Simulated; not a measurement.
CsCl built on the rocksalt prototype, relaxed with r2SCAN. It is cubic, Fm-3m (No. 225); a = 7.005 Å in the conventional setting, 42.96 Å³ an atom. Cs is surrounded by 6 Cl at 3.50 Å; Cl is surrounded by 6 Cs at 3.50 Å.

The axes x, y and z are those of this cell:
```
Cs Cl
1.0
     0.00000    3.50229    3.50229
     3.50229    0.00000    3.50229
     3.50229    3.50229    0.00000
Cs Cl
1 1
Direct
  0.00000 0.00000 0.00000
  0.50000 0.50000 0.50000
```

Unstrained: With PBE the valence top lies at X and the conduction bottom at Γ, 4.925 eV higher; the smallest vertical gap, at Γ, is 4.946 eV. The r2SCAN gap is indirect, 5.486 eV (X to Γ), below the direct gap of 5.510 eV at Γ. HSE06 gives an indirect gap of 6.170 eV, from X to Γ; the least direct gap is 6.198 eV at Γ. Meshes: PBE 6×6×6, r2SCAN 6×6×6, HSE06 4×4×4. Strains are changes of length per length. After each strain the atoms were relaxed again with r2SCAN within the symmetry that the strain leaves, so tilts or polar shifts that break it weren't tested; points keep the names that they have in the unstrained zone. All values are calculated for a non-magnetic cell, which may be hypothetical.

**Question.** Estimate what uniaxial +2.0 % along [111], other directions held does to the gap.

**Answer.** PBE: the gap goes from 4.925 to 4.865 eV (-0.060 eV). r2SCAN: the gap goes from 5.486 to 5.427 eV (-0.059 eV). HSE06: the gap goes from 6.170 to 6.107 eV (-0.063 eV). The r2SCAN energy rises by 0.9 meV an atom.

**Question.** For epitaxial -5.0 % in the xy plane, how far does the free direction move, and what happens to the gap?

**Answer.** The normal strain at zero normal stress is +1.43 %, 0.29 of the in-plane strain with the sign turned. PBE: the gap goes from 4.925 to 5.012 eV (+0.087 eV). r2SCAN: the gap goes from 5.486 to 5.558 eV (+0.072 eV). HSE06: the gap goes from 6.170 to 6.249 eV (+0.079 eV).

**Question.** Estimate what isotropic +3.0 % on every length does to the gap.

**Answer.** PBE: the gap goes from 4.925 to 4.677 eV (-0.248 eV); it turns from indirect (X → Γ) to direct (Γ); least and direct gap lie within 0.04 eV, so its kind isn't settled. r2SCAN: the gap goes from 5.486 to 5.246 eV (-0.240 eV); it turns from indirect (X → Γ) to direct (Γ); least and direct gap lie within 0.04 eV, so its kind isn't settled. HSE06: the gap goes from 6.170 to 5.913 eV (-0.257 eV); it turns from indirect (X → Γ) to direct (Γ); least and direct gap lie within 0.04 eV, so its kind isn't settled. The r2SCAN energy rises by 13.4 meV an atom.

**Question.** Estimate what uniaxial +2.0 % along x, other directions held does to the gap.

**Answer.** PBE: the gap goes from 4.925 to 4.852 eV (-0.073 eV). r2SCAN: the gap goes from 5.486 to 5.412 eV (-0.074 eV). HSE06: the gap goes from 6.170 to 6.092 eV (-0.078 eV). The r2SCAN energy rises by 1.6 meV an atom.

**Question.** For epitaxial -0.5 % in the plane normal to [111], how far does the free direction move, and what happens to the gap?

**Answer.** The normal strain at zero normal stress is +0.72 %, 1.43 of the in-plane strain with the sign turned. PBE: the gap goes from 4.925 to 4.930 eV (+0.005 eV). r2SCAN: the gap goes from 5.486 to 5.491 eV (+0.005 eV). HSE06: the gap goes from 6.170 to 6.176 eV (+0.006 eV).

Spin-orbit coupling is left out.

The meshes of the hybrids are coarse, so their gaps aren't converged to the digits shown.

Wall-clock times with 2 atoms in the input: PBE single point (6 runs), 0.52 to 1.3 s each; r2SCAN single point (6 runs), 1.3 to 1.9 s each; HSE06 single point (6 runs), 16 to 22 s each. They ran on 2 threads (processor not recorded). Launch command: `dft run input.yaml --threads 2 --pin off --max-ram 2211MiB --backend cpu --events-out ev --progress --plain --runs-dir out`. Each time covers all that its run computed. The program was a development build.
